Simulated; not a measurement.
Input and command of a plane-wave DFT calculation:

```yaml
crystal:
  lattice:
    - [2.0292762768, 1.1716032047, 6.6268082153]
    - [-2.0292762768, 1.1716032047, 6.6268082153]
    - [0.0, -2.3432064093, 6.6268082153]
  atoms:
    - { symbol: In, position: [0.49750896, 0.49750896, 0.49750896] }
    - { symbol: Ga, position: [0.0024443, 0.0024443, 0.0024443] }
    - { symbol: P, position: [0.37498022, 0.37498022, 0.37498022] }
    - { symbol: As, position: [0.87506653, 0.87506653, 0.87506653] }
basis:
  ecutwfc: 420
kpoints:
  mp_grid: { grid: [6, 6, 6] }
hamiltonian:
  xc: pbesol
scf:
  occupations: { method: gaussian, width: 0.1 }
output:
  forces: true
  stress: true
  eigenvalues: true
relax:
  adjacent_minimum: "off"
  f_tol: 0.05
  max_steps: 80
  cell: { stress_tol: 0.5 }
```

```bash
dft run input.yaml --threads 2 --pin off --max-ram 6144MiB --backend cpu --events-out ev --progress --plain --runs-dir out
```

Processor: Intel(R) Xeon(R) Platinum 8259CL CPU @ 2.50GHz (Skylake/Cascade Lake), 2 threads, on a host shared with other jobs.

Task: How long does it run, and how much memory does it take?

Result: About 21 s on 2 threads of Intel(R) Xeon(R) Platinum 8259CL CPU @ 2.50GHz (Skylake/Cascade Lake), with other jobs on the host, peak memory 0.47 GiB. It solves 28 bands at 32 k points (the mesh reduced by symmetry) with about 1901 plane waves (on the last cell), in 25 SCF iterations over 4 ionic steps.
